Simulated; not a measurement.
# Dielectric response of CaO (110) films, part 2 of 3

How well do thin rocksalt CaO (110) films screen a perpendicular field?

Plane-wave DFT, PBE, built-in PAW (set soft_1); PAW set soft_1 (the session's first sound run).

So far. Step 13 (Atoms held, 16 atoms, units 8, field -0.05 V/Å): The dipole is -0.0507 e·Å, and the gap on the mesh 2.055 eV. Step 14 (Response with the atoms held, 16 atoms, units 8): The induced dipole is that of a conductor 11.20 Å thick.

## Step 15: Relaxing the film, 24 atoms, units 12

This step: plane-wave DFT, PBE, built-in PAW (set soft_1); PAW set soft_1.

System of this step: CaO (110), 12 units. The cell holds 24 atoms: 12 Ca and 12 O. Cell: a = 3.401 Å, b = 4.810 Å, c = 36.707 Å, α = 90.0°, β = 90.0°, γ = 90.0°. It derives from CaO (rocksalt CaO). Vacuum lies along c.

input.yaml reads:

```yaml
crystal:
  lattice:
    - [3.40118362, 0.0, 0.0]
    - [0.0, 4.81, 0.0]
    - [0.0, 0.0, 36.7065098963]
  atoms:
    - { symbol: Ca, position: [0.5, 0.5, 0.2451881158] }
    - { symbol: O, position: [0.5, 0.0, 0.2451881158] }
    - { symbol: Ca, position: [0.0, 0.0, 0.2915175493] }
    - { symbol: O, position: [0.0, 0.5, 0.2915175493] }
    - { symbol: Ca, position: [0.5, 0.5, 0.3378469828] }
    - { symbol: O, position: [0.5, 0.0, 0.3378469828] }
    - { symbol: Ca, position: [0.0, 0.0, 0.3841764163] }
    - { symbol: O, position: [0.0, 0.5, 0.3841764163] }
    - { symbol: Ca, position: [0.5, 0.5, 0.4305058498] }
    - { symbol: O, position: [0.5, 0.0, 0.4305058498] }
    - { symbol: Ca, position: [0.0, 0.0, 0.4768352833] }
    - { symbol: O, position: [0.0, 0.5, 0.4768352833] }
    - { symbol: Ca, position: [0.5, 0.5, 0.5231647167] }
    - { symbol: O, position: [0.5, 0.0, 0.5231647167] }
    - { symbol: Ca, position: [0.0, 0.0, 0.5694941502] }
    - { symbol: O, position: [0.0, 0.5, 0.5694941502] }
    - { symbol: Ca, position: [0.5, 0.5, 0.6158235837] }
    - { symbol: O, position: [0.5, 0.0, 0.6158235837] }
    - { symbol: Ca, position: [0.0, 0.0, 0.6621530172] }
    - { symbol: O, position: [0.0, 0.5, 0.6621530172] }
    - { symbol: Ca, position: [0.5, 0.5, 0.7084824507] }
    - { symbol: O, position: [0.5, 0.0, 0.7084824507] }
    - { symbol: Ca, position: [0.0, 0.0, 0.7548118842] }
    - { symbol: O, position: [0.0, 0.5, 0.7548118842] }
kpoints:
  mp_grid: { grid: [8, 6, 1] }
hamiltonian:
  xc: pbe
  pseudopotentials: { kind: paw, paw: { folder: soft_1 } }
scf:
  occupations: { method: fixed }
  convergence: { dr2_threshold: 1.0e-09 }
efield:
  axis: 3
  dipole_correction: true
  ramp_position: 0.97
  ramp_width: 0.06
relax:
  f_tol: 0.003
  max_steps: 100
output:
  write_potential: true
  write_density: true
  volumetric_format: npy
```

Command:

```sh
$ dft run input.yaml --threads 4 --pin off --max-ram 8192MiB --backend cpu --events-out ev --progress --plain --runs-dir out
```

The job ended after 4.7 min (4 threads of Arm Neoverse V1, shared host; peak memory 2 GiB; 18 min of CPU time).

Relaxation path:

| step | energy less that of the first step (eV) | largest force component (eV/Å) |
| --- | --- | --- |
| 1 | 0.0000 | 0.9677 |
| 2 | -0.2811 | 0.3916 |
| 3 | -0.3180 | 0.2310 |
| 4 | -0.3331 | 0.0449 |
| 5 | -0.3340 | 0.0163 |
| 6 | -0.3342 | 0.0016 |

Forces are held to the 4 operations that the run works with; a distortion that breaks them can't arise in this run.

The atoms that moved most (Å):

| atom | dx | dy | dz | length |
| --- | --- | --- | --- | --- |
| O4 | 0.000 | 0.000 | -0.142 | 0.142 |
| O22 | 0.000 | 0.000 | 0.142 | 0.142 |
| Ca3 | 0.000 | 0.000 | -0.123 | 0.123 |
| Ca21 | 0.000 | 0.000 | 0.123 | 0.123 |
| O2 | 0.000 | 0.000 | 0.079 | 0.079 |
| O24 | 0.000 | 0.000 | -0.079 | 0.079 |
| O8 | 0.000 | 0.000 | -0.052 | 0.052 |
| O18 | 0.000 | 0.000 | 0.052 | 0.052 |

The relaxed structure:

```cif
data_structure
_symmetry_space_group_name_H-M 'P 1'
_symmetry_Int_Tables_number 1
_cell_length_a 3.4012
_cell_length_b 4.8100
_cell_length_c 36.7065
_cell_angle_alpha 90.000
_cell_angle_beta 90.000
_cell_angle_gamma 90.000
_cell_volume 600.51
loop_
_atom_site_label
_atom_site_type_symbol
_atom_site_fract_x
_atom_site_fract_y
_atom_site_fract_z
_atom_site_occupancy
Ca1 Ca 0.50000 0.50000 0.24653 1
O2 O 0.50000 0.00000 0.24735 1
Ca3 Ca 0.00000 0.00000 0.28816 1
O4 O 0.00000 0.50000 0.28764 1
Ca5 Ca 0.50000 0.50000 0.33742 1
O6 O 0.50000 0.00000 0.33790 1
Ca7 Ca 0.00000 0.00000 0.38310 1
O8 O 0.00000 0.50000 0.38277 1
Ca9 Ca 0.50000 0.50000 0.43016 1
O10 O 0.50000 0.00000 0.43039 1
Ca11 Ca 0.00000 0.00000 0.47662 1
O12 O 0.00000 0.50000 0.47644 1
Ca13 Ca 0.50000 0.50000 0.52338 1
O14 O 0.50000 0.00000 0.52356 1
Ca15 Ca 0.00000 0.00000 0.56984 1
O16 O 0.00000 0.50000 0.56961 1
Ca17 Ca 0.50000 0.50000 0.61690 1
O18 O 0.50000 0.00000 0.61723 1
Ca19 Ca 0.00000 0.00000 0.66258 1
O20 O 0.00000 0.50000 0.66210 1
Ca21 Ca 0.50000 0.50000 0.71184 1
O22 O 0.50000 0.00000 0.71236 1
Ca23 Ca 0.00000 0.00000 0.75347 1
O24 O 0.00000 0.50000 0.75265 1
```

Running mean over 1.701 Å of the planar mean; the ramp of the sawtooth is left out. Electron's electrostatic potential energy less the highest filled level against z:

| z (Å) | electron's electrostatic potential energy less the highest filled level (eV) |
| --- | --- |
| 4 | 3.64 |
| 5 | 3.64 |
| 6 | 3.63 |
| 7 | 3.45 |
| 8 | 0.922 |
| 9 | -4.14 |
| 10 | -5.46 |
| 11 | -4.03 |
| 12 | -4.07 |
| 13 | -4.60 |
| 14 | -4.43 |
| 15 | -4.23 |
| 16 | -4.41 |
| 17 | -4.41 |
| 18 | -4.34 |
| 19 | -4.39 |
| 20 | -4.42 |
| 21 | -4.40 |
| 22 | -4.24 |
| 23 | -4.52 |
| 24 | -4.50 |
| 25 | -3.76 |
| 26 | -4.40 |
| 27 | -5.50 |
| 28 | -3.29 |
| 29 | 2.38 |
| 30 | 3.55 |
| 31 | 3.63 |
| 32 | 3.64 |
| 33 | 3.64 |

The relaxation took 6 steps and lowered the energy by 0.33 eV; the largest force on the free atoms ends at 0.0016 eV/Å.

The gap is 2.25 eV, with the valence edge 3.65 eV and the conduction edge 1.40 eV under the upper vacuum level.

## Step 16: The series together

Times are for 4 threads of Arm Neoverse V1, shared host. Results by setting:

| no. | units | gap by band count (eV) | ionisation energy, upper face (eV) | electron affinity, upper face (eV) | time | memory (GiB) |
| --- | --- | --- | --- | --- | --- | --- |
| 1 | 5 | 2.008 | 3.520 | 1.513 | 55 s | 0.88 |
| 2 | 8 | 2.238 | 3.640 | 1.402 | 2.1 min | 1.3 |
| 3 | 12 | 2.249 | 3.645 | 1.396 | 4.7 min | 2.0 |

The valence density, planar mean (5) oscillates, so the rows of the table below give means over windows of 1.65 Å about each position, cut where the curve ends. Its maxima inside the range that stand out by 2 % of the span (Å: e/Å³): 9.1: 0.947, 10.6: 0.954, 12.4: 0.946, 14.2: 0.954, 15.7: 0.947. Its minima: 9.9: 0.343, 11.6: 0.213, 13.2: 0.213, 14.9: 0.343.

The runs together. The valence density, planar mean by z; means over each step:

| z (Å) | 5 (e/Å³) | 8 (e/Å³) | 12 (e/Å³) |
| --- | --- | --- | --- |
| 4.12 | 7.7e-6 | 7.5e-6 | 7.9e-6 |
| 5.77 | 3.0e-4 | 3.1e-4 | 3.2e-4 |
| 7.42 | 0.0215 | 0.0233 | 0.0253 |
| 9.07 | 0.579 | 0.585 | 0.589 |
| 10.72 | 0.590 | 0.586 | 0.581 |
| 12.37 | 0.576 | 0.581 | 0.579 |
| 14.02 | 0.585 | 0.588 | 0.585 |
| 15.67 | 0.586 | 0.581 | 0.582 |
| 17.32 | 0.0263 | 0.588 | 0.583 |
| 18.97 | 3.4e-4 | 0.562 | 0.577 |
| 20.62 | 8.7e-6 | 0.614 | 0.578 |
| 22.27 | 0 | 0.0494 | 0.570 |
| 23.92 | 0 | 5.1e-4 | 0.589 |

## Step 17: Single point on the relaxed film, 24 atoms, units 12

input.yaml reads:

```yaml
crystal:
  lattice:
    - [3.40118362, 0.0, 0.0]
    - [0.0, 4.81, 0.0]
    - [0.0, 0.0, 36.7065098963]
  atoms:
    - { symbol: Ca, position: [0.5, 0.5, 0.2465255111] }
    - { symbol: O, position: [0.5, 0.0, 0.2473460563] }
    - { symbol: Ca, position: [0.0, 0.0, 0.2881579523] }
    - { symbol: O, position: [0.0, 0.5, 0.2876406011] }
    - { symbol: Ca, position: [0.5, 0.5, 0.3374208802] }
    - { symbol: O, position: [0.5, 0.0, 0.3378969688] }
    - { symbol: Ca, position: [0.0, 0.0, 0.3831026377] }
    - { symbol: O, position: [0.0, 0.5, 0.3827695102] }
    - { symbol: Ca, position: [0.5, 0.5, 0.4301551685] }
    - { symbol: O, position: [0.5, 0.0, 0.4303917552] }
    - { symbol: Ca, position: [0.0, 0.0, 0.4766230999] }
    - { symbol: O, position: [0.0, 0.5, 0.4764350093] }
    - { symbol: Ca, position: [0.5, 0.5, 0.5233769011] }
    - { symbol: O, position: [0.5, 0.0, 0.5235649955] }
    - { symbol: Ca, position: [0.0, 0.0, 0.5698448318] }
    - { symbol: O, position: [0.0, 0.5, 0.569608247] }
    - { symbol: Ca, position: [0.5, 0.5, 0.6168973607] }
    - { symbol: O, position: [0.5, 0.0, 0.6172304882] }
    - { symbol: Ca, position: [0.0, 0.0, 0.662579118] }
    - { symbol: O, position: [0.0, 0.5, 0.6621030288] }
    - { symbol: Ca, position: [0.5, 0.5, 0.7118420473] }
    - { symbol: O, position: [0.5, 0.0, 0.7123593987] }
    - { symbol: Ca, position: [0.0, 0.0, 0.7534744883] }
    - { symbol: O, position: [0.0, 0.5, 0.7526539441] }
kpoints:
  mp_grid: { grid: [8, 6, 1] }
hamiltonian:
  xc: pbe
  pseudopotentials: { kind: paw, paw: { folder: soft_1 } }
scf:
  occupations: { method: fixed }
  convergence: { dr2_threshold: 1.0e-09 }
efield:
  axis: 3
  dipole_correction: true
  ramp_position: 0.97
  ramp_width: 0.06
output:
  eigenvalues: true
  dos: { projected: true, e_range: [-7, 7] }
  write_potential: true
  write_density: true
  volumetric_format: npy
checkpoint:
  write: end12.run
  compress: false
  write_wavefunctions: false
```

It took 91 s on 4 threads; peak memory 2.4 GiB; 6 min of CPU time.

Running mean over 1.701 Å of the planar mean; the ramp of the sawtooth is left out. Table of electron's electrostatic potential energy less the highest filled level by z:

z (Å), electron's electrostatic potential energy less the highest filled level (eV) and a bar from the least value:
```
        4       3.65 ##############################
        5       3.64 ##############################
        6       3.63 ##############################
        7       3.45 #############################
        8       0.92 #####################
        9      -4.14 ####
       10      -5.46 
       11      -4.03 #####
       12      -4.07 #####
       13      -4.60 ###
       14      -4.43 ####
       15      -4.23 ####
       16      -4.41 ####
       17      -4.41 ####
       18      -4.34 ####
       19      -4.39 ####
       20      -4.42 ####
       21      -4.40 ####
       22      -4.24 ####
       23      -4.52 ###
       24      -4.50 ###
       25      -3.76 ######
       26      -4.40 ####
       27      -5.50 
       28      -3.29 #######
       29       2.38 ##########################
       30       3.55 ##############################
       31       3.64 ##############################
       32       3.64 ##############################
       33       3.65 ##############################
```

The gap is 2.25 eV, with the valence edge 3.65 eV and the conduction edge 1.40 eV under the upper vacuum level.

## Step 18: Atoms held, 24 atoms, units 12, field 0.05 V/Å

Changes to input.yaml since step 17:

```diff
@@ -37,3 +37,3 @@
   occupations: { method: fixed }
-  convergence: { dr2_threshold: 1.0e-09 }
+  convergence: { dr2_threshold: 1.0e-10 }
 efield:
@@ -43,5 +43,4 @@
   ramp_width: 0.06
+  amplitude: 0.05
 output:
-  eigenvalues: true
-  dos: { projected: true, e_range: [-7, 7] }
   write_potential: true
@@ -49,5 +48 @@
   volumetric_format: npy
-checkpoint:
-  write: end12.run
-  compress: false
-  write_wavefunctions: false
```

Elapsed: 93 s, on 4 threads; peak memory 2.4 GiB; 6.1 min of CPU time.

The dipole is 0.0735 e·Å, and the gap on the mesh 1.961 eV.

## Step 19: Atoms held, 24 atoms, units 12, field -0.05 V/Å

Changes to input.yaml since step 18:

```diff
@@ -43,3 +43,3 @@
   ramp_width: 0.06
-  amplitude: 0.05
+  amplitude: -0.05
 output:
```

Run time: 92 s. Hardware: 4 threads; peak memory 2.4 GiB; 6.1 min of CPU time.

The dipole is -0.0735 e·Å, and the gap on the mesh 1.961 eV.

## Step 20: Response with the atoms held, 24 atoms, units 12

This step: plane-wave DFT, PBE, built-in PAW (set soft_1); response to a field along the normal, atoms held; PAW set soft_1.

Local field over the applied field, running mean. From the potentials at -0.05 and 0.05 V/Å; running mean over 1.701 Å, taken twice. Local field over applied field against z:

| z (Å) | local field over applied field |
| --- | --- |
| 5 | 0.989 |
| 6 | 0.946 |
| 7 | 0.795 |
| 8 | 0.497 |
| 9 | 0.236 |
| 10 | 0.193 |
| 11 | 0.267 |
| 12 | 0.279 |
| 13 | 0.251 |
| 14 | 0.257 |
| 15 | 0.269 |
| 16 | 0.263 |
| 17 | 0.260 |
| 18 | 0.265 |
| 19 | 0.264 |
| 20 | 0.260 |
| 21 | 0.266 |
| 22 | 0.268 |
| 23 | 0.253 |
| 24 | 0.258 |
| 25 | 0.285 |
| 26 | 0.246 |
| 27 | 0.184 |
| 28 | 0.292 |
| 29 | 0.593 |
| 30 | 0.856 |
| 31 | 0.965 |
| 32 | 0.993 |

The induced dipole is that of a conductor 16.25 Å thick.

## Step 21: Relaxing in the field, 24 atoms, units 12, field 0.05 V/Å

This step: plane-wave DFT, PBE, built-in PAW (set soft_1); PAW set soft_1.

The same pair of relaxations in the field for this thickness.

Changes to input.yaml since step 19:

```diff
@@ -43,3 +43,6 @@
   ramp_width: 0.06
-  amplitude: -0.05
+  amplitude: 0.05
+relax:
+  f_tol: 0.0006
+  max_steps: 70
 output:
```

The job ended after 3.8 min (4 threads; peak memory 2 GiB; 15 min of CPU time).

Hardly anything moved in the relaxation; the energy changed by under 0.2 meV an atom.

The relaxation took 5 steps and lowered the energy by 4.8e-4 eV; the largest force on the free atoms ends at 3.1e-4 eV/Å.

The dipole is 0.0925 e·Å, and the gap on the mesh 2.155 eV.

## Step 22: Field on, atoms free, 24 atoms, units 12, field -0.05 V/Å

Changes to input.yaml since step 21:

```diff
@@ -43,3 +43,3 @@
   ramp_width: 0.06
-  amplitude: 0.05
+  amplitude: -0.05
 relax:
```

Wall time 3.2 min (4 threads); peak memory 2 GiB; 13 min of CPU time.

Hardly anything moved in the relaxation; the energy changed by under 0.2 meV an atom.

The relaxation took 4 steps and lowered the energy by 4.8e-4 eV; the largest force on the free atoms ends at 5.3e-4 eV/Å.

The dipole is -0.0924 e·Å, and the gap on the mesh 2.155 eV.

## Step 23: Response with the atoms relaxed, 24 atoms, units 12

This step: plane-wave DFT, PBE, built-in PAW (set soft_1); response to a field along the normal, atoms relaxed; PAW set soft_1.

Numbers from this step:

- equivalent conductor thickness p/(ε₀AE): 20.45 Å
- inner field over outer field: 0.07145
- local ε in the middle: 14.00

Local field over the applied field, running mean. From the potentials at -0.05 and 0.05 V/Å; running mean over 1.701 Å, taken twice. Table of local field over applied field by z:

z (Å), local field over applied field and a bar from the least value:
```
        5      0.990 ##############################
        6      0.953 #############################
        7      0.800 ########################
        8      0.361 ############
        9     -0.049 
       10      0.026 ##
       11      0.172 ######
       12      0.054 ###
       13      0.002 #
       14      0.090 ####
       15      0.082 ####
       16      0.039 ###
       17      0.054 ###
       18      0.072 ###
       19      0.069 ###
       20      0.044 ###
       21      0.043 ###
       22      0.097 ####
       23      0.072 ###
       24     -0.003 #
       25      0.100 ####
       26      0.154 ######
       27     -0.046 
       28      0.023 ##
       29      0.513 ################
       30      0.872 ##########################
       31      0.970 #############################
       32      0.994 ##############################
```

The induced dipole is that of a conductor 20.45 Å thick.

## Step 24: Electronic ε from the series

This step: plane-wave DFT, PBE, built-in PAW (set soft_1); permittivity from the thickness series, atoms held; PAW set soft_1.

Each added layer adds t(1 − 1/ε) to the dipole term, so the slope against thickness gives ε without a choice of where the film ends.

This step gave:

| Quantity | Value |
| --- | --- |
| slope | 0.7316 |
| intercept of the fit | 2.627 Å |
| ε of the interior | 3.725 |

The equivalent conductor thickness by distance between the outer atoms:

| distance between the outer atoms (Å) | equivalent conductor thickness (Å) |
| --- | --- |
| 6.62 | 7.49 |
| 11.76 | 11.2 |
| 18.61 | 16.3 |

By hand, from the thinnest and the thickest film: slope = (16.252 − 7.488) / (18.608 − 6.623) = 0.731, so ε = 1/(1 − 0.731) = 3.72.

## Step 25: Static ε from the series

This step: plane-wave DFT, PBE, built-in PAW (set soft_1); permittivity from the thickness series, atoms relaxed; PAW set soft_1.

The same fit for the relaxed films. The nearer its slope lies to 1, the more ε hangs on small errors.

Numbers from this step:

| Item | Value |
| --- | --- |
| slope | 0.9247 |
| intercept of the fit | 3.247 Å |
| ε of the interior | 13.27 |

Table of equivalent conductor thickness by distance between the outer atoms:

| distance between the outer atoms (Å) | equivalent conductor thickness (Å) |
| --- | --- |
| 6.62 | 9.37 |
| 18.61 | 20.5 |

By hand, from the thinnest and the thickest film: slope = (20.453 − 9.371) / (18.608 − 6.623) = 0.925, so ε = 1/(1 − 0.925) = 13.3. One nm of such a film has the capacitance of 3.9/13.3 = 0.29 nm of SiO₂ (its equivalent oxide thickness).

## Step 26: The bulk crystal

This step: plane-wave DFT, PBE, built-in PAW (set soft_1); PAW set soft_1.

System of this step: rocksalt CaO. The structure is cubic, space group Fm-3m (No. 225). Conventional cell: a = 4.810 Å, b = 4.810 Å, c = 4.810 Å, α = 90.00°, β = 90.00°, γ = 90.00°. Nearest to Ca lie 6 O at 2.40 Å. Nearest to O lie 6 Ca at 2.40 Å. Farther neighbours and most contacts between anions are not listed.

Band edges are better read in the bulk than in a thin slab, where confinement and surface states shift them. The bulk run gives them against its mean potential.

input.yaml reads:

```yaml
crystal:
  lattice:
    - [0.0, 2.405, 2.405]
    - [2.405, 0.0, 2.405]
    - [2.405, 2.405, 0.0]
  atoms:
    - { symbol: Ca, position: [0.0, 0.0, 0.0] }
    - { symbol: O, position: [0.5, 0.5, 0.5] }
kpoints:
  mp_grid: { grid: [10, 10, 10] }
  band_path: { path: [VBM, CBM], npoints: 1 }
hamiltonian:
  xc: pbe
  pseudopotentials: { kind: paw, paw: { folder: soft_1 } }
scf:
  occupations: { method: fixed }
  convergence: { dr2_threshold: 1.0e-09 }
output:
  eigenvalues: true
checkpoint:
  write: bulk.run
  compress: false
  write_wavefunctions: false
```

Run time: 0.68 s. Hardware: 4 threads; peak memory 0.25 GiB; 1.9 s of CPU time.

Numbers from this step:

```yaml
gap_on_the_k_mesh: 3.655 eV
gap_along_the_path: 3.655 eV
smallest_direct_gap_along_the_path: 4.029 eV
gap_the_smaller_of_path_and_mesh: 3.655 eV
```

The gap is 3.66 eV.

## Step 27: Band edges against the vacuum, levels PBE

This step: plane-wave DFT, PBE, built-in PAW (set soft_1); band edges against the vacuum, bulk levels by PBE; PAW set soft_1.

System of this step: CaO (110), 12 units. The cell holds 24 atoms: 12 Ca and 12 O. Its edges and angles: a = 3.401 Å, b = 4.810 Å, c = 36.707 Å, α = 90.0°, β = 90.0°, γ = 90.0°. It derives from CaO (rocksalt CaO). Vacuum lies along c.

The averaged potential in the middle of the thickest slab ties the bulk's levels to the vacuum level.

align.yaml reads:

```yaml
surface:
  bulk: { run: bulk.run }
  slab: { run: end12.run, axis: 3 }
  face: plus
  period: 1.70059
```

Command:

```sh
$ dft align-bands align.yaml -- --threads 4 --pin off
```

Elapsed: 0.06 s, on 4 threads.

This step gave:

```
ionisation energy : 4.133 eV
electron affinity : 0.4776 eV
slab level shift  : 0.4872 eV
```

Check by hand: ionisation energy less affinity, 4.13 − (0.48) = 3.66 eV, is the bulk gap at this level.

The program warns that the averaged potential varies by 0.10 eV in the slab's middle, which these edges carry as an error.

(Continued in part 3 of 3.)

[Logs are printed without paths, hosts, clocks, repeated set-up lines and the standing remarks that a program may print on its own settings, such as how far it seeks lower states.]

[Hosts, paths, dates, database ids (printed as entryN), source tags and the programs' standing remarks are cut or masked in the printed files.]

[Maps of the electrostatic potential energy from the program leave out the sawtooth potential of an applied field or a dipole correction, so their vacuum need not be flat; planar profiles and work functions include it.]
